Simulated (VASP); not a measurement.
# BaZrO3 (Pm-3m) in VASP: a series of runs

The runs below take BaZrO3 through single point, relaxation of cell and atoms, with LDA.

All numbers are computed with VASP 6.6.1; they aren't measurements. Logs are shortened: lines on timing, memory, paths and dates and some standing lists are left out, and cuts for length are marked.

## Step 1: The crystal as given

Symmetry: Pm-3m, No. 221, cubic system. Conventional cell: a = 4.147 Å, b = 4.147 Å, c = 4.147 Å, α = 90.00°, β = 90.00°, γ = 90.00°. Around Ba (site symmetry m-3m) lie 12 O at 2.93 Å. Around Zr (site symmetry m-3m) lie 6 O at 2.07 Å. O (site symmetry 4/mmm) has 2 Zr at 2.07 Å as nearest neighbours.

The cell was built by a generator and isn't the measured one.

## Step 2: Single point, LDA

Input file INCAR:

```
SYSTEM = BaZrO3
PREC = Accurate
ENCUT = 520
EDIFF = 1E-7
ISMEAR = 0
SIGMA = 0.02
LREAL = .False.
LASPH = .True.
NELM = 100
ALGO = Normal
ISIF = 2
LWAVE = .False.
LCHARG = .False.
NBANDS = 28
```

Input file KPOINTS:

```
Automatic mesh
0
Gamma
  6 6 6
  0 0 0
```

Input file POSCAR:

```
BaZrO3
1.0
    4.1473676981      0.0000000000      0.0000000000
    0.0000000000      4.1473676981      0.0000000000
    0.0000000000      0.0000000000      4.1473676981
Ba Zr O
1 1 3
Direct
    0.0000000000      0.0000000000      0.0000000000
    0.5000000000      0.5000000000      0.5000000000
    0.5000000000      0.5000000000      0.0000000000
    0.5000000000      0.0000000000      0.5000000000
    0.0000000000      0.5000000000      0.5000000000
```

Potentials or basis: VASP PAW LDA potentials, release 64 (Ba_sv, Zr_sv, O).

On the command line:

```
> cat potpaw_LDA.64/Ba_sv/POTCAR potpaw_LDA.64/Zr_sv/POTCAR potpaw_LDA.64/O/POTCAR > POTCAR
> mpirun -np 1 vasp_std > vasp.out
```

OUTCAR:

```text
SYSTEM = BaZrO3
   PREC = Accurate
   ENCUT = 520
   EDIFF = 1E-7
   ISMEAR = 0
   LREAL = .False.
   LASPH = .True.
   NELM = 100
   ISIF = 2

 ion  position               nearest neighbor table
   1  0.000  0.000  0.000-   3 2.93   4 2.93   5 2.93   4 2.93   5 2.93   3 2.93   5 2.93   5 2.93
                             3 2.93   4 2.93   4 2.93   3 2.93   2 3.59   2 3.59   2 3.59   2 3.59
   2  0.500  0.500  0.500-   3 2.07   4 2.07   5 2.07   3 2.07   4 2.07   5 2.07   1 3.59   1 3.59
                             1 3.59   1 3.59   1 3.59   1 3.59   1 3.59   1 3.59
   3  0.500  0.500  0.000-   2 2.07   2 2.07   1 2.93   1 2.93   1 2.93   1 2.93
   4  0.500  0.000  0.500-   2 2.07   2 2.07   1 2.93   1 2.93   1 2.93   1 2.93
   5  0.000  0.500  0.500-   2 2.07   2 2.07   1 2.93   1 2.93   1 2.93   1 2.93

  LATTYP: Found a simple cubic cell.
 ALAT       =     4.1473676981

  Lattice vectors:

 A1 = (   4.1473676981,   0.0000000000,   0.0000000000)
 A2 = (   0.0000000000,   4.1473676981,   0.0000000000)
 A3 = (   0.0000000000,   0.0000000000,   4.1473676981)

Analysis of symmetry for initial positions (statically):
=====================================================================
 Subroutine PRICEL returns:
 Original cell was already a primitive cell.

 Routine SETGRP: Setting up the symmetry group for a
 simple cubic supercell.

 Subroutine GETGRP returns: Found 48 space group operations
 (whereof 48 operations were pure point group operations)
 out of a pool of 48 trial point group operations.

The static configuration has the point symmetry O_h .

Analysis of symmetry for dynamics (positions and initial velocities):
=====================================================================
 Subroutine PRICEL returns:
 Original cell was already a primitive cell.

 Routine SETGRP: Setting up the symmetry group for a
 simple cubic supercell.

 Subroutine GETGRP returns: Found 48 space group operations
 (whereof 48 operations were pure point group operations)
 out of a pool of 48 trial point group operations.

The dynamic configuration has the point symmetry O_h .

 Subroutine INISYM returns: Found 48 space group operations
 (whereof 48 operations are pure point group operations),
 and found     1 'primitive' translations

----------------------------------------------------------------------------------------

                                     Primitive cell

  volume of cell :      71.3375

  direct lattice vectors                    reciprocal lattice vectors
     4.147367698  0.000000000  0.000000000     0.241116793  0.000000000  0.000000000
     0.000000000  4.147367698  0.000000000     0.000000000  0.241116793  0.000000000
     0.000000000  0.000000000  4.147367698     0.000000000  0.000000000  0.241116793

  length of vectors
     4.147367698  4.147367698  4.147367698     0.241116793  0.241116793  0.241116793

  position of ions in fractional coordinates (direct lattice)
     0.000000000  0.000000000  0.000000000
     0.500000000  0.500000000  0.500000000
     0.500000000  0.500000000  0.000000000
     0.500000000  0.000000000  0.500000000
     0.000000000  0.500000000  0.500000000

  ion indices of the primitive-cell ions
   primitive index   ion index
                 1           1
                 2           2
                 3           3
                 4           4
                 5           5

----------------------------------------------------------------------------------------

 KPOINTS: Automatic mesh

Automatic generation of k-mesh.
 Grid dimensions read from file:
 generate k-points for:    6    6    6

 Generating k-lattice:

  Cartesian coordinates                     Fractional coordinates (reciprocal lattice)
     0.040186132  0.000000000  0.000000000     0.166666667  0.000000000  0.000000000
     0.000000000  0.040186132  0.000000000     0.000000000  0.166666667  0.000000000
     0.000000000  0.000000000  0.040186132     0.000000000  0.000000000  0.166666667

  Length of vectors
     0.040186132  0.040186132  0.040186132

  Shift w.r.t. Gamma in fractional coordinates (k-lattice)
     0.000000000  0.000000000  0.000000000

 Subroutine IBZKPT returns following result:
 ===========================================

 Found     20 irreducible k-points:

 Following reciprocal coordinates:
            Coordinates               Weight
  0.000000  0.000000  0.000000      1.000000
  0.166667  0.000000  0.000000      6.000000
  0.333333  0.000000  0.000000      6.000000
  0.500000  0.000000  0.000000      3.000000
  0.166667  0.166667  0.000000     12.000000
  0.333333  0.166667  0.000000     24.000000
[... 12 lines left out ...]
  0.500000  0.500000  0.333333      6.000000
  0.500000  0.500000  0.500000      1.000000
   k-points           NKPTS =     20   k-points in BZ     NKDIM =     20   number of bands    NBANDS=     28
   number of dos      NEDOS =    301   number of ions     NIONS =      5
   total plane-waves  NPLWV =  32768
   dimension x,y,z NGX =    32 NGY =   32 NGZ =   32
   dimension x,y,z NGXF=    64 NGYF=   64 NGZF=   64
   ions per type =               1   1   3
   NGX,Y,Z   is equivalent  to a cutoff of  12.83, 12.83, 12.83 a.u.
   NGXF,Y,Z  is equivalent  to a cutoff of  25.65, 25.65, 25.65 a.u.
 SYSTEM =  BaZrO3
   PREC   = accura    normal or accurate (medium, high low for compatibility)
   ISTART =      0    job   : 0-new  1-cont  2-samecut
   ICHARG =      2    charge: 1-file 2-atom 10-const
   ISPIN  =      1    spin polarized calculation?
   LNONCOLLINEAR =      F non collinear calculations
   LSORBIT =      F    spin-orbit coupling
   LASPH  =      T    aspherical Exc in radial PAW
   ENCUT  =  520.0 eV  38.22 Ry    6.18 a.u.   7.71  7.71  7.71*2*pi/ulx,y,z
   NELM   =    100;   NELMIN=  2; NELMDL= -5     # of ELM steps
   EDIFF  = 0.1E-06   stopping-criterion for ELM
   LREAL  =      F    real-space projection
   EDIFFG = 0.1E-05   stopping-criterion for IOM
   NSW    =      0    number of steps for IOM
   IBRION =     -1    ionic relax: 0-MD 1-quasi-New 2-CG
   NFREE  =      0    steps in history (QN), initial steepest desc. (CG)
   ISIF   =      2    stress and relaxation
   ISYM   =      2    0-nonsym 1-usesym 2-fastsym
   POTIM  = 0.5000    time-step for ionic-motion
   TEBEG  =    0.0;   TEEND  =   0.0 temperature during run
   PSTRESS=    0.0 pullay stress
   NELECT =      40.0000    total number of electrons
   NUPDOWN=      -1.0000    fix difference up-down
   EMIN   =  10.00;   EMAX   =-10.00  energy-range for DOS
   EFERMI =   0.00;   METHOD = LEGACY
   ISMEAR =     0;   SIGMA  =   0.02  broadening in eV -4-tet -1-fermi 0-gaus
   EFERMI_NEDOS =   21; number of points for ismear=-14 and -15
   IALGO  =     38    algorithm
   IMIX   =      4    mixing-type and parameters
     AMIX     =   0.40;   BMIX     =  1.00
     AMIX_MAG =   1.60;   BMIX_MAG =  1.00
  volume/ion in A,a.u.               =      14.27        96.28
  Fermi-wavevector in a.u.,A,eV,Ry     =   1.349964  2.551063 24.795307  1.822404
  Thomas-Fermi vector in A             =   2.477508
   LORBIT       =      0    0 simple, 1 ext, 2 COOP (PROOUT), +10 PAW based schemes
   GGA     = CA    functional components
   LHFCALC =     F    Hartree Fock is set to
   AEXX    =    0.0000 exact exchange contribution
   IVDW    =     0    specifies the selected vdW correction
   LEPSILON=     F    determine dielectric tensor
   LRPA    =     F    only Hartree local field effects (RPA)
 non-spin polarized calculation
 Gauss-broadening in eV      SIGMA  =   0.02
  energy-cutoff  :      520.00
  volume of cell :       71.34
 maximum number of plane-waves:      1936
 NGX is ok and might be reduce to    32
   NGX = 15   NGY = 15   NGZ = 15

 number of electron      40.0000017 magnetization

 Free energy of the ion-electron system (eV)
  ---------------------------------------------------
  ext. energy  EPLUGINS =         0.00000000
  ---------------------------------------------------
  free energy    TOTEN  =       -45.73767400 eV

  energy without entropy =      -45.73767400  energy(sigma->0) =      -45.73767400

 E-fermi :   3.9615     XC(G=0): -11.3943

 val. band max:        3.7033613972   @ k =   0.5000   0.5000   0.5000
 cond. band min:       6.8357214663   @ k =   0.0000   0.0000   0.0000
 fundamental gap:      3.1323600692
 Fermi energy:         3.9614940093

 k-point     1 :       0.0000    0.0000    0.0000
  band No.  band energies     occupation
      1     -42.7635      2.00000
      2     -21.3401      2.00000
      3     -21.1482      2.00000
      4     -21.1482      2.00000
      5     -21.1482      2.00000
      6     -12.4069      2.00000
[... 20 lines left out ...]
     27      11.5400      0.00000
     28      11.5400      0.00000

 k-point     2 :       0.1667    0.0000    0.0000
  band No.  band energies     occupation
      1     -42.7625      2.00000
      2     -21.4202      2.00000
      3     -21.1460      2.00000
      4     -21.1460      2.00000
      5     -21.1233      2.00000
      6     -12.4280      2.00000
[... 20 lines left out ...]
     27      11.5423      0.00000
     28      12.0668      0.00000

 k-point     3 :       0.3333    0.0000    0.0000
  band No.  band energies     occupation
      1     -42.7604      2.00000
      2     -21.5636      2.00000
      3     -21.1417      2.00000
      4     -21.1417      2.00000
      5     -21.0833      2.00000
      6     -12.5667      2.00000
[... 20 lines left out ...]
     27      11.5417      0.00000
     28      11.7521      0.00000

 k-point     4 :       0.5000    0.0000    0.0000
  band No.  band energies     occupation
      1     -42.7593      2.00000
      2     -21.6307      2.00000
      3     -21.1395      2.00000
      4     -21.1395      2.00000
      5     -21.0648      2.00000
      6     -12.6416      2.00000
[... 454 lines left out ...]
     27      12.1136      0.00000
     28      12.8498      0.00000

 k-point    19 :       0.5000    0.5000    0.3333
  band No.  band energies     occupation
      1     -42.7522      2.00000
      2     -21.4205      2.00000
      3     -21.4205      2.00000
      4     -21.3492      2.00000
      5     -21.1928      2.00000
      6     -11.3748      2.00000
[... 20 lines left out ...]
     27      12.3935      0.00000
     28      13.2205      0.00000

 k-point    20 :       0.5000    0.5000    0.5000
  band No.  band energies     occupation
      1     -42.7511      2.00000
      2     -21.4173      2.00000
      3     -21.4173      2.00000
      4     -21.4173      2.00000
      5     -21.1817      2.00000
      6     -11.0463      2.00000
[... 20 lines left out ...]
     27      13.0873      0.00000
     28      13.0873      0.00000

------------------------ aborting loop because EDIFF is reached ----------------------------------------

  FORCE on cell =-STRESS in cart. coord.  units (eV):
  Direction    XX          YY          ZZ          XY          YZ          ZX
  --------------------------------------------------------------------------------------
  -------------------------------------------------------------------------------------
  Total        0.6794147      0.6794147      0.6794147      0.0000000     -0.0000000     -0.0000000
  in kB       15.2590636     15.2590636     15.2590636      0.0000000     -0.0000000     -0.0000000
  external PRESSURE =      15.2590636 kB  Pullay stress =       0.0000000 kB

 VOLUME and BASIS-vectors are now :
 -----------------------------------------------------------------------------
  energy-cutoff  :      520.00
  volume of cell :       71.34
      direct lattice vectors                 reciprocal lattice vectors
     4.147367698  0.000000000  0.000000000     0.241116793  0.000000000  0.000000000
     0.000000000  4.147367698  0.000000000     0.000000000  0.241116793  0.000000000
     0.000000000  0.000000000  4.147367698     0.000000000  0.000000000  0.241116793

 POSITION                                       TOTAL-FORCE (eV/Angst)
 -----------------------------------------------------------------------------------
      0.00000      0.00000      0.00000         0.000000      0.000000      0.000000
      2.07368      2.07368      2.07368         0.000000      0.000000      0.000000
      2.07368      2.07368      0.00000         0.000000      0.000000      0.000000
      2.07368      0.00000      2.07368         0.000000      0.000000      0.000000
      0.00000      2.07368      2.07368         0.000000      0.000000      0.000000
 -----------------------------------------------------------------------------------
    total drift:                                0.000000     -0.000000     -0.000000

  FREE ENERGIE OF THE ION-ELECTRON SYSTEM (eV)
  ---------------------------------------------------
  free  energy   TOTEN  =       -45.7376740028 eV

  energy  without entropy=      -45.7376740028  energy(sigma->0) =      -45.73767400
```

Run time: 25 s. Hardware: 1 thread of Intel Xeon Platinum 8488C (Sapphire Rapids), shared host; peak memory 0.17 GiB.

What came out:

| Quantity | Value |
| --- | --- |
| Free energy | -45.7377 eV |
| Pressure | 1.5 GPa |
| Band gap on the k mesh | 3.13 eV, indirect (least direct gap 3.31 eV) |

Caveat: spin-orbit coupling is left out, which moves the levels of the heavy elements. Expect the measured gap to be larger: semilocal functionals such as LDA lack the derivative discontinuity.

## Step 3: Relaxation of cell and atoms, LDA

This run uses another cell than the first one, of 14.95 Å³/atom, 1.048 times its volume.

Input file INCAR:

```
SYSTEM = BaZrO3
  PREC = Accurate
  ENCUT = 600
  EDIFF = 1E-7
  ISMEAR = 0
  SIGMA = 0.02
  LREAL = .FALSE.
  LASPH = .TRUE.
  NELM = 100
  ALGO = Normal
  ISIF = 3
  LWAVE = .FALSE.
  LCHARG = .FALSE.
  IBRION = 2
  NSW = 100
  EDIFFG = -0.002
```

Input file KPOINTS:

```
regular mesh
0
G
  6 6 6
  0 0 0
```

Changes to POSCAR since step 2:

```diff
@@ -2,5 +2,5 @@
 1.0
-    4.1473676981      0.0000000000      0.0000000000
-    0.0000000000      4.1473676981      0.0000000000
-    0.0000000000      0.0000000000      4.1473676981
+    4.2123871500      0.0000000000      0.0000000000
+    0.0000000000      4.2123871500      0.0000000000
+    0.0000000000      0.0000000000      4.2123871500
 Ba Zr O
```

Potentials or basis: VASP PAW LDA potentials, release 64 (Ba_sv, Zr_sv, O).

On the command line:

```
> cat potpaw_LDA.64/Ba_sv/POTCAR potpaw_LDA.64/Zr_sv/POTCAR potpaw_LDA.64/O/POTCAR > POTCAR
> mpirun -np 1 vasp_std > vasp.out
```

It took 2.2 min on 1 thread of Intel Xeon Platinum 8488C (Sapphire Rapids), shared host; peak memory 0.21 GiB.

Results (log left out):

| Quantity | Value |
| --- | --- |
| Free energy | -45.7542 eV |
| Relaxed volume | 14.37 Å³/atom |
| Relaxed cell | a = 4.158 Å, b = 4.158 Å, c = 4.158 Å, α = 90.00°, β = 90.00°, γ = 90.00° |
| Space group after relaxing (to 0.05 Å) | Pm-3m (No. 221) |
| Energy gained by relaxing | 11.7 meV/atom |
| Ionic steps | 6 |
| Pressure after relaxing | 0.0 GPa |
| Band gap on the k mesh | 3.12 eV, indirect (least direct gap 3.31 eV) |

Step by step:
```
step  energy change (eV)  largest force (eV/Å)  pressure (GPa)  volume (Å³)
   1              0.0000                0.0000           -6.28        74.75
   2              0.0309                0.0000            9.07        68.58
   3             -0.0583                0.0000           -0.08        71.90
   4             -0.0583                0.0000            0.06        71.84
   5             -0.0583                0.0000           -0.06        71.89
   6             -0.0583                0.0000            0.00        71.87
```

Final structure:
```cif
data_structure
_symmetry_space_group_name_H-M 'P 1'
_symmetry_Int_Tables_number 1
_cell_length_a 4.1577
_cell_length_b 4.1577
_cell_length_c 4.1577
_cell_angle_alpha 90.000
_cell_angle_beta 90.000
_cell_angle_gamma 90.000
_cell_volume 71.87
loop_
_atom_site_label
_atom_site_type_symbol
_atom_site_fract_x
_atom_site_fract_y
_atom_site_fract_z
_atom_site_occupancy
Ba1 Ba 0.00000 0.00000 0.00000 1
Zr1 Zr 0.50000 0.50000 0.50000 1
O1 O 0.50000 0.50000 0.00000 1
O2 O 0.50000 0.00000 0.50000 1
O3 O 0.00000 0.50000 0.50000 1
```

Levels at points of the mesh, in eV from the valence-band top:
```tsv
k point	band 16	band 17	band 18	band 19	band 20	band 21	band 22	band 23	band 24
(0.00, 0.00, 0.00)	-1.04	-1.04	-0.19	-0.19	-0.19	3.12	3.12	3.12	4.54
(0.50, 0.00, 0.00)	-1.80	-1.80	-1.80	-0.41	-0.41	3.60	5.82	5.82	6.43
(0.50, 0.50, 0.00)	-2.54	-0.93	-0.93	-0.72	-0.08	5.78	5.78	6.53	6.62
(0.50, 0.50, 0.50)	-2.57	-2.57	0.00	0.00	0.00	6.01	6.01	6.01	7.18
```

Caveat: spin-orbit coupling is left out, which moves the levels of the heavy elements.
